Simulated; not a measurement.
**NbW from its elements: all-electron against pseudopotential results**

```
CELL_PARAMETERS angstrom
1.61424 -2.28114 0.00000
1.61424 2.28114 0.00000
0.00000 0.00000 4.59871
ATOMIC_POSITIONS crystal
Nb 0.00000 0.00000 0.00000
W 0.50000 0.50000 0.50000
```

The cell comes from a relaxation on PAW files under the same functional, begun from a database entry that needn't be the ground state.

Level of theory: DFT with PBE, scalar-relativistic, in the program; a Γ-centred 16×16×9 k mesh, Fermi–Dirac smearing of 0.05 eV, no spin polarisation. LAPW: all electrons, basis error target 0.5 meV/atom; PAW: frozen-core files, cutoff 420 eV; norm-conserving: pseudopotentials, cutoff 1116 eV.

The elements are taken as Nb bcc, W bcc, each relaxed on PAW files under the same functional and computed by the same method as the compound; zero-point and thermal terms are left out.

Spin–orbit coupling is left out, which matters for the heavy atoms. The norm-conserving files are those that the library serves for this functional.

**Question.** Give the formation energy by each method, with the residual pressure at this cell and the LAPW gap.

**Answer.** 

```tsv
method	ΔE(formation) (eV/atom)	P at this cell (GPa)	gap (eV)
LAPW	-0.052	0.06	0.00
PAW	-0.051	0.02	–
norm-conserving	-0.052	0.04	–
```

**Question.** Give the LAPW value for one formula unit in kJ/mol.

**Answer.** -0.052 eV/atom × 2 atoms × 96.485 kJ/(mol·eV) = -10.0 kJ/mol, at zero temperature and without zero-point motion.

**Question.** How does the cell move when LAPW relaxes it further?

**Answer.** The volume goes from 16.934 to 16.938 Å³/atom (+0.03 %).

Timing: 4 timed runs behind this (inputs of 2 atoms) took 2 to 80 s of wall time each, on 2 threads of AMD EPYC 9R45 (Zen 5). Launch command: `dft run input.yaml --threads 2 --pin off --max-ram 5120MiB --backend cpu --events-out ev --progress --plain --runs-dir out`. The hosts were shared with other jobs. The program was a development build.
